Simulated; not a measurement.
**Calculated O-17 NMR of the central transition for SeO2**

Cell: an entry of the Crystallography Open Database (COD) whose atoms were relaxed with PBE, the cell held.

Space group P4_2/mbc (No. 135); a = 8.3530, c = 5.0510 Å.

```csv
site,Wyckoff,site symmetry,x,y,z
Se,8h,m..,0.1301,0.2112,0.0000
O9,8g,..2,0.3684,0.8684,0.2500
O17,8h,m..,0.4361,0.3261,0.0000
```

One atom of each set is listed.

Method: Kohn–Sham DFT, r2SCAN, plane waves and PAW, scalar-relativistic, 500 eV cutoff, Γ-centred 3×3×4 k-points, Fermi–Dirac smearing 0.02 eV.

O-17 has I = 5/2 and Q = -25.58 mb (Pyykkö 2018); at 23.5 T its Larmor frequency is ν₀ = 135.7 MHz. Only the quadrupole interaction is simulated: positions count from each site's isotropic chemical shift, and J coupling is left out, as are shift anisotropy and dipolar coupling, which fast spinning averages.

(1) Simulate the second-order pattern (fast magic-angle spinning, Gaussian broadening 0.3 kHz) of site O17 (1 Se at 1.65 Å).

## Answers

(1) The calculation gives C_Q = -8.75 MHz and η = 0.31, so ν_Q = 1.31 MHz and the centre of gravity lies at -25.8 ppm (-3.50 kHz).

```tsv
offset (kHz)	height
-9.037	0
-8.806	0
-8.576	5
-8.345	8
-8.115	8
-7.884	8
-7.654	8
-7.423	9
-7.193	9
-6.962	9
-6.732	9
-6.501	10
-6.271	18
-6.040	34
-5.810	40
-5.579	44
-5.349	51
-5.118	67
-4.888	93
-4.657	85
-4.427	70
-4.196	64
-3.966	61
-3.735	60
-3.505	59
-3.274	60
-3.044	62
-2.813	65
-2.583	71
-2.352	83
-2.122	100
-1.891	88
-1.661	71
-1.430	63
-1.200	57
-0.969	53
-0.739	45
-0.508	17
-0.278	1
-0.047	0
```

At O17 V_zz points along its bond to Se (within 2°).

The largest force is 0.8 eV/Å, so the atoms aren't at the calculated equilibrium and relaxing them would move these values.

The run behind this (24 atoms in its input) took 1.8 min of wall time on one thread of Arm Neoverse V1. Launch command: `dft run input.yaml --threads 1 --pin off --max-ram 3072MiB --backend cpu --events-out ev --progress --plain --runs-dir out`. The host was shared, and the program was a development build.
